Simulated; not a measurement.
Method: DFT PBE, scalar-relativistic, plane waves, PAW. All cells share a 420 eV cutoff and Γ-centred k meshes spaced at most about 0.3 Å⁻¹ (about 0.25 or finer for metals, 2π included). Spin is collinear in cells that carry moments; the others ran without spin or lost their moments.

Each guess is relaxed in cell and atoms at zero pressure, on a coarse mesh first where it starts far from rest and then on a converged one. The steps can't lower the symmetry of the start, but it can rise. Energies are static (0 K, no zero-point motion).

Two unrelaxed guesses for Mo₂F₃:

Guess 1. (collinear spin from parallel moments)

```
Mo F
1.0
     4.14050    0.00000    0.00000
     0.00000    4.14050    0.00000
     0.00000    0.00000    4.14050
Mo F
2 3
Cartesian
  2.0703 2.0703 2.0703
  0.0000 0.0000 0.0000
  2.0703 0.0000 0.0000
  0.0000 2.0703 0.0000
  0.0000 0.0000 2.0703
```

Guess 2. (collinear spin from parallel moments)

```
Mo F
1.0
     4.49857    0.00000    0.00000
    -2.24929    3.89588    0.00000
     0.00000    0.00000    4.83675
Mo F
2 3
Direct
  0.33333 0.66667 0.00000
  0.66667 0.33333 0.00000
  0.00000 0.00000 0.00000
  0.33333 0.66667 0.50000
  0.66667 0.33333 0.50000
```

Question: Where do they end, and which end is lower?

Answer: Guess 2 ends lower, by 0.68 eV/atom. Guess 1: Pm-3m at 14.2 Å³/atom → Pm-3m at 16.3 Å³/atom; Guess 2: P6/mmm at 17.0 Å³/atom → P6/mmm at 13.9 Å³/atom. Counting F atoms around Mo (those within 1.25 times the shortest such distance or 1.15 times the sum of covalent radii; the shortest distance is added where it is long for a bond; a slash parts the counts of unlike sites), the end of guess 1 has Mo 6/12 from 3.1 Å and the end of guess 2 has Mo 2. End of guess 1. Conventional cell: a = 4.337 Å. Mo on its first site has 12 F at 3.07 Å (long contacts); around Mo on its second site lie 6 F at 2.17 Å; F is surrounded by 2 Mo at 2.17 Å, 4 Mo at 3.07 Å and 8 F at 3.07 Å. End of guess 2. Conventional cell: a = 4.447 Å, c = 4.072 Å. Mo has 2 F at 2.04 Å, 3 Mo at 2.57 Å and 3 F at 2.57 Å; F on a site of symmetry 6/mmm has 6 Mo at 2.57 Å; F on a site of symmetry -6m2 is surrounded by 2 Mo at 2.04 Å and 3 F at 2.57 Å.

Ends held by symmetry can be saddle points. In P6/mmm an odd number of electrons in the primitive cell allows no gap without spin; a larger cell or a magnetic state could open one. Another magnetic order may lie lower.
